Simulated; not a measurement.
# ZnO: the band gap up the ladder of functionals

An exercise on one series of results from a longer session: the logs are not shown, and one member is left open.

The runs shown are made with an electronic-structure code. PAW datasets, plane waves. Note: simulated data, non-magnetic, for a generated structure that need not be the stable one.

## Starting point

The cell was relaxed beforehand with r2SCAN.

The sheet's in-plane cell has a = 3.241 Å, b = 3.241 Å (γ = 120.0°), and its outermost atoms lie 0.00 Å apart along the normal. Zn has 3 O at 1.87 Å; O has 3 Zn at 1.87 Å.

Coordinates:

```
CELL_PARAMETERS angstrom
3.24060 0.00000 0.00000
-1.62030 2.80644 0.00000
0.00000 0.00000 24.60000
ATOMIC_POSITIONS crystal
Zn 0.33333 0.66667 0.33333
O 0.66667 0.33333 0.33333
```
The sheet repeats along a and b alone.

The first run:

The input, input.yaml:

```yaml
crystal:
  lattice:
    - [3.2406019633, 0.0, 0.0]
    - [-1.6203009816, 2.8064436238, 0.0]
    - [0.0, 0.0, 24.6]
  atoms:
    - { symbol: Zn, position: [0.3333333333, 0.6666666667, 0.3333333333] }
    - { symbol: O, position: [0.6666666667, 0.3333333333, 0.3333333333] }
  periodic: [true, true, false]
kpoints:
  mp_grid: { grid: [12, 12, 1] }
  band_path:
    path:
      - [0, 0, 0]
      - [0.5, 0, 0]
      - [0.3333333333333, 0.3333333333333, 0]
      - [0, 0, 0]
    npoints: 10
hamiltonian:
  xc: pbe
scf:
  occupations: { method: fermi_dirac, width: 0.02 }
  n_extra_bands: 4
output:
  forces: true
  stress: true
  eigenvalues: true
```

Launch:

```console
> dft run input.yaml --threads 2 --pin off --max-ram 20275MiB --backend cpu --events-out ev --progress --plain --runs-dir out
```

Among the steps run: Band structure with PBE; r2SCAN at the same geometry; HSE06; Single point with PBE0; LDA; r2SCAN0 at the same geometry; r2SCANh.

One of the session's tables, all rows but one given; the rest of the session is left out.

| level | gap (eV) |
| --- | --- |
| PBE | 1.66 |
| r2SCAN | 2.06 |
| HSE06 | 3.31 |
| PBE0 | ? |
| LDA | 1.66 |
| r2SCAN0 | 4.33 |
| r2SCANh | 2.96 |

Q: Estimate the row for PBE0 from the others.

**Answer.** gap (eV): 4.04. In the column «gap (eV)» it lies between HSE06 (3.31) and r2SCAN0 (4.33).

Meshes: PBE 12×12×1, r2SCAN 12×12×1, HSE06 6×6×1, PBE0 6×6×1, LDA 12×12×1, r2SCAN0 6×6×1, r2SCANh 6×6×1

What this shows: PBE gives the least gap, 1.66 eV, and r2SCAN0 the largest, 4.33 eV. Against HSE06, PBE is short by 1.65 eV, at 50 % of it, and r2SCAN 62 %. PBE0 lies 0.73 eV above HSE06, which differs from it by screening the long-range exchange.

Caveats from the session: Warnings in the runs' records: stress exchange threshold loose, stress scf threshold loose, xc potential rough in thin density.

Wall-clock times with 2 atoms in the input: LDA single point, 2.8 s on 2 threads; PBE band structure, 3.8 s on 2 threads; r2SCAN single point, 6 s on 2 threads; r2SCAN0 single point, 14 s on one NVIDIA H100 GPU, with 2 threads; HSE06 single point, 19 s on one NVIDIA H100 GPU, with 2 threads; r2SCANh single point, 21 s on one NVIDIA H100 GPU, with 2 threads; PBE0 single point, 24 s on one NVIDIA H100 GPU, with 2 threads. They ran on 2 threads of AMD EPYC 7R13 (Zen 3), plus one NVIDIA H100 GPU for 4 of the runs. Each time covers all that its run computed. The hosts were shared, so the times are rough. The program was a development build.
